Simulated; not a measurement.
BaO built on the NiAs prototype at its r2SCAN geometry, run in a plane-wave code at 2 levels of theory. The calculation is non-magnetic, and the structure need not be a phase that has been made.

The HSE06+SOC input:
```yaml
crystal:
  lattice:
    - [3.8110882822, 0.0, 0.0]
    - [-1.9055441411, 3.3004992685, 0.0]
    - [0.0, 0.0, 6.7272592997]
  atoms:
    - { symbol: Ba, position: [0.0, 0.0, 0.0] }
    - { symbol: Ba, position: [0.0, 0.0, 0.5] }
    - { symbol: O, position: [0.3333333333, 0.6666666667, 0.25] }
    - { symbol: O, position: [0.6666666667, 0.3333333333, 0.75] }
kpoints:
  mp_grid: { grid: [6, 6, 2] }
  band_path:
    path:
      - [0.0, 0.0, 0.0]
      - [0.5, 0.0, 0.0]
      - [0.3333333333, 0.3333333333, 0.0]
      - [0.0, 0.0, 0.5]
      - [0.5, 0.0, 0.5]
      - [0.3333333333, 0.3333333333, 0.5]
    npoints: 1
hamiltonian:
  xc: hse06
scf:
  occupations: { method: fixed }
  n_extra_bands: 10
magnetization:
  noncollinear: true
  spin_orbit: true
output:
  eigenvalues: true
```

Main results, then, where recorded, the levels near the gap in eV from the Fermi energy (columns number the bands from 0), one row a point of the path (Γ, M, K, A, L, H):
```
Crystal: 4 atoms, lattice volume = 84.619 Å³
Symmetry: 24 space group operations + 24 with time reversal
Magnetic group: BNS 194.264 (UNI 1494)
```
```
Basis set: ecut = 420 eV, 1643 PW (Γ)
k-points: 14 of 72
SCF 1 stopped early in 5 iterations: F = -13048.119186 eV  dr2 = 4.54e-4
Exchange kernel: α = 0.2500, screened, ω = 0.2079 Å⁻¹, Wigner–Seitz truncation, v(0) = 1033.7426 eV·Å³, q-mesh 6×6×2
SCF 2 stopped early in 7 iterations: F = -13044.479788 eV  dr2 = 5.97e-6
hybrid outer 1: dexx = +1.446e-2 eV, tail = 2.34e-5 eV
SCF 3 converged in 3 iterations: F = -13044.479621 eV  dr2 = 8.30e-8
hybrid outer 2: dexx = +4.553e-7 eV, tail = 1.79e-7 eV, Δε = 2.88e-3 eV
Free energy (F): -13044.479621 eV
Fermi energy:    7.709361 eV
```
```tsv
band_26	band_27	band_28	band_29	band_30	band_31	band_32	band_33	band_34	band_35	band_36	band_37
-0.577	-0.577	-0.442	-0.442	-0.433	-0.433	3.647	3.647	5.250	5.250	6.670	6.670
-0.383	-0.383	-0.246	-0.246	-0.140	-0.140	3.739	3.739	5.834	5.834	7.004	7.004
-1.013	-1.013	-0.880	-0.880	0.000	0.000	5.999	5.999	6.020	6.020	6.032	6.032
-0.990	-0.990	-0.944	-0.944	-0.944	-0.944	5.429	5.429	5.429	5.429	7.257	7.257
-1.066	-1.066	-0.886	-0.886	-0.886	-0.886	4.917	4.917	4.917	4.917	8.482	8.482
-0.497	-0.497	-0.454	-0.454	-0.378	-0.378	6.570	6.570	6.581	6.581	6.812	6.812
```

HSE06+SOC gives an indirect gap of 3.65 eV, from K to Γ; the least direct gap is 3.88 eV at M.

PBE0. Against the first input these blocks differ (the band path and keys that only write files left aside):
```yaml
kpoints:
  mp_grid: { grid: [6, 6, 4] }
hamiltonian:
  xc: pbe0
scf:
  occupations: { method: fixed }
  n_extra_bands: 5
output:
  forces: true
  stress: true
  eigenvalues: true
```
(magnetization left out)

```
Basis set: ecut = 420 eV, 1643 PW (Γ)
k-points: 21 of 144
SCF 1 stopped early in 2 iterations: F = -13038.591412 eV  dr2 = 3.29e-4
SCF 2 stopped early in 7 iterations: F = -13045.832569 eV  dr2 = 2.11e-6
hybrid outer 1: dexx = +2.026e-2 eV, tail = 2.46e-5 eV
SCF 3 converged in 4 iterations: F = -13045.832506 eV  dr2 = 2.32e-9
hybrid outer 2: dexx = +4.265e-7 eV, tail = 1.55e-8 eV, Δε = 1.45e-3 eV
Free energy (F): -13045.832506 eV
Fermi energy:    7.316052 eV
--- Stress (GPa, compression-positive) ---
       -0.365891       0.000000       0.000000
        0.000000      -0.365891       0.000000
        0.000000       0.000000      -0.647899
  P = ⅓ Tr σ = -0.4599 GPa (-4.599 kbar)
```
```tsv
band_13	band_14	band_15	band_16	band_17	band_18
-0.479	-0.472	-0.472	4.390	5.967	7.447
-0.333	-0.248	-0.168	4.482	6.586	7.772
-0.946	-0.946	0.000	6.762	6.778	6.778
-0.971	-0.971	-0.971	6.181	6.181	8.061
-1.087	-0.904	-0.904	5.670	5.670	9.252
-0.511	-0.491	-0.491	7.331	7.331	7.598
```

PBE0 gives an indirect gap of 4.39 eV, from K to Γ; the least direct gap is 4.65 eV at M. The mean pressure at these positions is -0.5 GPa, compression counted positive. (The program warns that its thresholds are loose for a hybrid's stress.)

Small level splittings and stresses of the hybrids carry the error of their coarser meshes.

Totals of different functionals, or with and without spin-orbit coupling, can't be compared.

Only the levels marked +SOC include spin-orbit coupling.

The meshes of the hybrids are coarse, so their gaps aren't converged to the digits shown.

Time and hardware: 5 timed runs behind this (inputs of 4 atoms) needed 4.8 s to 5.6 min of wall time each (median 32 s), on 2 threads (processor not recorded). Among them: PBE band structure, 4.8 s; PBE relaxation, 18 s; r2SCAN relaxation, 32 s; PBE0 single point, 2.1 min. The times give a sense of scale, and aren't a controlled comparison. The program was a development build.
